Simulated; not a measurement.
Computed with DFT PBE, scalar-relativistic, plane waves, PAW. All cells share a 420 eV cutoff and Γ-centred k meshes spaced at most about 0.3 Å⁻¹ (about 0.25 or finer for metals, 2π included). No spin polarisation.

Each guess is relaxed in cell and atoms at zero pressure, on a coarse mesh first where it starts far from rest and then on a converged one. The steps can't lower the symmetry of the start, but it can rise. Energies are static (0 K, no zero-point motion).

Two unrelaxed guesses for Lu2NF3:

Guess 1.

Space group P-4m2 (No. 115). a = 3.453 Å, b = 3.453 Å, c = 7.621 Å, α = 90.00°, β = 90.00°, γ = 90.00°
```tsv
atom	site	symmetry	x	y	z
Lu	2g	2mm.	0.0000	0.5000	0.7365
N	1a	-4m2	0.0000	0.0000	0.0000
F	1b	-4m2	0.5000	0.5000	0.0000
F	2g	2mm.	0.0000	0.5000	0.3835
```

Guess 2.

Space group Cmmm (No. 65). a = 4.678 Å, b = 10.057 Å, c = 3.671 Å, α = 90.00°, β = 90.00°, γ = 90.00°
```tsv
atom	site	symmetry	x	y	z
Lu	4j	m2m	0.0000	0.3405	0.5000
N	2a	mmm	0.0000	0.0000	0.0000
F	2b	mmm	0.5000	0.0000	0.0000
F	4j	m2m	0.0000	0.1431	0.5000
```

**Question.** Do they relax into the same structure? If not, which is lower?

**Answer.** No. Guess 1 ends lower, by 1.33 eV/atom. Guess 1: P-4m2 at 15.1 Å³/atom → P-4m2 at 14.1 Å³/atom; Guess 2: Cmmm at 14.4 Å³/atom → Cmmm at 14.8 Å³/atom. Counting F or N atoms around Lu (for each partner element, those within 1.25 times its shortest distance or 1.15 times the sum of covalent radii, where it is the nearest in units of that sum or under 1.3; a plus sign parts groups by distance over the sum of covalent radii), the end of guess 1 has Lu 5 and the end of guess 2 has Lu 5+4. End of guess 1. Conventional cell: a = 3.908 Å, c = 5.546 Å. Lu has 3 F at 2.14–2.24 Å and 2 N at 2.24 Å; around N lie 4 Lu at 2.24 Å; F on a site of symmetry -4m2 has 4 Lu at 2.24 Å; 1 more site not described. End of guess 2. Conventional cell: a = 4.051 Å, b = 13.319 Å, c = 3.288 Å. Lu has 5 F at 2.26–2.35 Å and 4 N at 3.11 Å; around N lie 2 F at 2.03 Å (long against the sum of covalent radii); around F on a site of symmetry mmm lie 2 N at 2.03 Å and 4 Lu at 2.35 Å; 1 more site not described.

Ends held by symmetry can be saddle points. Neither end is the lowest form computed: that has space group P2_1 (No. 4) and lies 165 meV/atom below the better end. Some candidate types were left out of the draw beforehand, so a known form may be missing.
